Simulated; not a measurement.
Computed with an electronic-structure code, DFT PBE, scalar-relativistic, plane waves, PAW. Each cell gets a short relaxation within its symmetry: 420 eV, a coarse mesh through Γ, smearing of 0.15 eV, at most 16 steps to 0.08 eV/Å and 0.8 GPa. No spin polarisation. Energies are free energies per atom, good to about 0.1 eV/atom between metallic cells, end volumes are rough, and groups of ends are read at 0.1 Å.

Two unrelaxed guesses for HfIn4SiO6:

A.

Space group Pmmm (No. 47). a = 4.231 Å, b = 5.348 Å, c = 9.150 Å, α = 90.00°, β = 90.00°, γ = 90.00°
| atom | site | symmetry | x | y | z |
| --- | --- | --- | --- | --- | --- |
| Hf | 1e | mmm | 0.0000 | 0.5000 | 0.0000 |
| In | 4v | m.. | 0.5000 | 0.7528 | 0.2537 |
| Si | 1c | mmm | 0.0000 | 0.0000 | 0.5000 |
| O | 2r | mm2 | 0.0000 | 0.5000 | 0.3410 |
| O | 2q | mm2 | 0.0000 | 0.0000 | 0.8344 |
| O | 1h | mmm | 0.5000 | 0.5000 | 0.5000 |
| O | 1b | mmm | 0.5000 | 0.0000 | 0.0000 |

B.

Space group C2 (No. 5). a = 5.822 Å, b = 10.118 Å, c = 5.893 Å, α = 90.00°, β = 109.21°, γ = 90.00°
| atom | site | symmetry | x | y | z |
| --- | --- | --- | --- | --- | --- |
| Hf | 2a | 2 | 0.5000 | 0.3318 | 0.0000 |
| In | 2b | 2 | 0.0000 | 0.0002 | 0.5000 |
| In | 2a | 2 | 0.0000 | 0.4958 | 0.0000 |
| In | 2b | 2 | 0.5000 | 0.1573 | 0.5000 |
| In | 2b | 2 | 0.0000 | 0.3342 | 0.5000 |
| Si | 2a | 2 | 0.0000 | 0.1638 | 0.0000 |
| O | 4c | 1 | 0.7196 | 0.4965 | 0.2324 |
| O | 4c | 1 | 0.7561 | 0.1731 | 0.2239 |
| O | 4c | 1 | 0.7426 | 0.3184 | 0.7720 |

Problem. Does the order of the two change on relaxation?

Solution. As given, B is lower by 1.26 eV/atom. Relaxed, B is lower by 1.04 eV/atom, so the order holds. A goes from Pmmm at 17.3 Å³/atom to Pmmm at 17.2 Å³/atom and gains 0.96 eV/atom. B goes from C2 at 13.7 Å³/atom to C2 at 15.8 Å³/atom and gains 0.74 eV/atom. The closest pair in A goes from O–O at 2.57 Å to Si–O at 1.57 Å. The closest pair in B goes from Si–O at 2.24 Å to Si–O at 1.85 Å. At the end: counting O atoms around Hf, In and Si (those within 1.25 times the shortest such distance or 1.15 times the sum of covalent radii; a plus sign parts nearer from farther groups; the shortest distance is added where it is long for a bond; a slash parts the counts of unlike sites), A has Hf 2, In 1+5, Si 2 and B has Hf 6, In 2+4 from 3.0 Å/4+2 from 3.0 Å/6/6 from 3.2 Å, Si 6.

Spin–orbit coupling, which can matter for Hf, is left out.

Time and hardware: of two of the runs behind this (PBE cell relaxation; inputs of 12 atoms), the shorter needed 2.9 min of wall time and the longer 3.7 min, on one thread of AMD EPYC 7R43 (Zen 3). Launch command: `dft run input.yaml --threads 1 --pin off --max-ram 2816MiB --backend cpu --events-out ev --progress --plain --runs-dir out`. The hosts were shared with other jobs. The program was a development build.
